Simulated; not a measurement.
Method: DFT PBE, scalar-relativistic, plane waves, PAW. All cells share a 420 eV cutoff and Γ-centred k meshes spaced about 0.3 Å⁻¹ or finer (0.25 for metals, 2π included). No spin polarisation.

Temperature and zero-point effects are left out.

Two forms of GaBiO₂ were relaxed alike.

A.

```xyz
4
Lattice="3.2908 0.0000 0.0000 -1.6454 2.8499 0.0000 0.0000 0.0000 7.0093" Properties=species:S:1:pos:R:3 pbc="T T T"
Ga    0.0000    0.0000    6.8510
Bi    1.6454    0.9500    3.3585
O     1.6454    0.9500    0.4462
O     0.0000    0.0000    5.0171
```

B.

```xyz
4
Lattice="0.0000 2.6771 6.6164 1.7101 0.0000 6.6164 1.7101 2.6771 0.0000" Properties=species:S:1:pos:R:3 pbc="T T T"
Ga    1.7101    2.6771    6.6164
Bi    0.8551    1.3386    3.3082
O     2.5652    4.0157    7.7192
O     2.5652    4.0157   12.1299
```

**Question.** Which is lower in energy, and by how much?

**Answer.** A is lower, by 26 meV/atom. A has space group P3m1 (No. 156), 16.4 Å³/atom and no gap on its mesh; B has space group F222 (No. 22), 15.1 Å³/atom and no gap. Counting O atoms around Bi and Ga (those within 1.25 times the shortest such distance or 1.15 times the sum of covalent radii, 1.27 where that leaves under three; a plus sign parts nearer from farther groups; the shortest distance is added where it exceeds 1.18 times the sum of covalent radii), A has Ga 4, Bi 3+1 and B has Ga 4, Bi 4+4 from 2.8 Å. The lower one is the more open, so pressure narrows the difference. In A, Ga has 1 O at 1.83 Å and 3 O at 1.99 Å; around Bi lie 3 O at 2.52 Å, 1 O at 2.91 Å and 6 Bi at 3.29 Å; O on its first site has 3 Ga at 1.99 Å and 1 Bi at 2.91 Å; 1 more site not described. In B, around Ga lie 4 O at 1.93 Å; Bi is surrounded by 4 O at 2.79 Å and 4 Bi at 3.18 Å; around O lie 2 Ga at 1.93 Å, 2 Bi at 2.79 Å and 2 O at 2.79 Å. Both come from trial cells of a structure search, whose lowest cell (delafossite type, R-3m, 15.0 Å³/atom) lies 147 meV/atom below the lower of the two.

The k mesh leaves some 4 meV/atom of noise in the energy of each metallic cell. Spin–orbit coupling, which can matter for Bi, is left out. Cells relaxed within their symmetry can be saddle points. Some candidate types were left out of the draw beforehand, so a known form may be missing.

Time and hardware: 3 of the runs behind this (PBE cell relaxation; inputs of 4 atoms) took 3.4 to 6.7 min of wall time each, on one thread of AMD EPYC 7R43 (Zen 3). Launch command: `dft run input.yaml --threads 1 --pin off --max-ram 2560MiB --backend cpu --events-out ev --progress --plain --runs-dir out`. The hosts were shared, so the times are rough. The program was a development build.
